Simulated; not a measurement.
**Structure types of InAs compared at 13 GPa**

Structure types of InAs are relaxed in primitive cells with their symmetry kept at 13 GPa, on PAW files; LAPW relaxes the small cells further and takes the PAW cell for the others (marked *). The enthalpy is E + pV at zero temperature, without zero-point motion. Only the types listed were tried, and differences under about 5 meV/atom are mesh noise. The real phase may be another.

All numbers are PBE results (scalar-relativistic) from the program, with Fermi–Dirac smearing of 0.1 eV, no spin polarisation. Methods: LAPW: all electrons, basis error target 0.5 meV/atom; PAW: frozen-core files, cutoff 420 eV.

k meshes: rocksalt 13×13×13, CsCl 13×13×13, zincblende 11×11×11, wurtzite 9×9×5, NiAs 10×10×6.

Problem. Order the types by LAPW enthalpy, lowest first.
A. wurtzite
B. NiAs
C. CsCl
D. rocksalt
E. zincblende

Solution. D (0 meV/atom), B (61 meV/atom), C (155 meV/atom), E (202 meV/atom), A (209 meV/atom).

| start type | ends as | a, b, c (Å) | V (Å³/atom) | H − H(lowest), LAPW (meV/atom) | same, PAW |
| --- | --- | --- | --- | --- | --- |
| rocksalt | rocksalt, Fm-3m | 5.473, 5.473, 5.473 | 20.50 | 0.0 | 0.0 |
| CsCl | CsCl, Pm-3m | 3.393, 3.393, 3.393 | 19.52 | 155.4 | 155.7 |
| zincblende | zincblende, F-43m | 5.833, 5.833, 5.833 | 24.81 | 201.6 | 201.2 |
| wurtzite* | wurtzite, P6_3mc | 4.108, 4.108, 6.783 | 24.78 | 209.3 | 208.9 |
| NiAs* | NiAs, P6_3/mmc | 3.792, 3.792, 6.647 | 20.70 | 61.0 | 61.1 |

Problem. Split the lead of rocksalt over NiAs into energy and pV.

Solution. For NiAs less rocksalt: ΔE = +44.6 meV/atom, and p·ΔV = 13 GPa × +0.2017 Å³ × 6.242 meV/(GPa·Å³) = +16.4 meV/atom, together 61.0 meV/atom. rocksalt wins on both counts.

Timing: 10 timed runs behind this (inputs of 2 to 4 atoms) took 13 s to 2.2 min of wall time each (median 41 s), on one thread of AMD EPYC 7B13 (Zen 3). Launch command: `dft run input.yaml --threads 1 --pin off --max-ram 3584MiB --backend cpu --events-out ev --progress --plain --runs-dir out`. The hosts were shared with other jobs. The program was a development build.
